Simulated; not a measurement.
Computed with an electronic-structure code, DFT PBE, scalar-relativistic, plane waves, PAW. Settings: cutoff 420 eV, Γ-centred meshes spaced at most about 0.3 Å⁻¹, and about 0.25 Å⁻¹ or finer for metals (2π included), Gaussian smearing. No spin polarisation.

Each guess is relaxed in cell and atoms at zero pressure, on a coarse mesh first where it starts far from rest and then on a converged one. The steps can't lower the symmetry of the start, but it can rise. Energies are static (0 K, no zero-point motion).

Two unrelaxed guesses for Zn3CdTe4:

A.

Space group P4/mmm (No. 123). a = 4.178 Å, b = 4.178 Å, c = 11.817 Å, α = 90.00°, β = 90.00°, γ = 90.00°
```
atom  site  symmetry       x       y       z
  Zn    2g       4mm  0.0000  0.0000  0.7500
  Zn    1c     4/mmm  0.5000  0.5000  0.0000
  Cd    1d     4/mmm  0.5000  0.5000  0.5000
  Te    1a     4/mmm  0.0000  0.0000  0.0000
  Te    2h       4mm  0.5000  0.5000  0.2500
  Te    1b     4/mmm  0.0000  0.0000  0.5000
```

B.

Space group Pmm2 (No. 25). a = 4.178 Å, b = 8.356 Å, c = 5.908 Å, α = 90.00°, β = 90.00°, γ = 90.00°
```
atom  site  symmetry       x       y       z
  Zn    2g       m.. 0.0000  0.7500  0.0000
  Zn    1c       mm2  0.5000  0.0000  0.5000
  Cd    1d       mm2  0.5000  0.5000  0.5000
  Te    2h       m.. 0.5000  0.7500  0.7500
  Te    1a       mm2  0.0000  0.0000  0.2500
  Te    1b       mm2  0.0000  0.5000  0.2500
```

Question: Do they relax into the same structure? If not, which is lower?

Answer: No. B ends lower, by 278 meV/atom. A: P4/mmm at 25.8 Å³/atom → P4/mmm at 25.3 Å³/atom; B: Pmm2 at 25.8 Å³/atom → Pmm2 at 31.1 Å³/atom. Counting Te atoms around Cd and Zn (those within 1.25 times the shortest such distance or 1.15 times the sum of covalent radii, 1.27 where that leaves under three), the end of A has Zn 6, Cd 6 and the end of B has Zn 4, Cd 4. End of A. Conventional cell: a = 4.162 Å, c = 11.698 Å. Zn on a site of symmetry 4mm is surrounded by 6 Te at 2.87–2.98 Å; around Cd lie 6 Te at 2.94–3.05 Å; around Te on a site of symmetry 4/mmm lie 6 Zn at 2.87–2.94 Å; 3 more sites not described. End of B. Conventional cell: a = 4.438 Å, b = 8.899 Å, c = 6.294 Å. Zn on a site of symmetry m is surrounded by 4 Te at 2.69 Å; Cd has 4 Te at 2.83–2.84 Å; Te on a site of symmetry m has 3 Zn at 2.67–2.69 Å and 1 Cd at 2.84 Å; 3 more sites not described.

Cells without such a test can be saddle points. Shaken at random and relaxed again, the end of B came back. These runs have no spin–orbit coupling, which can matter for Te.
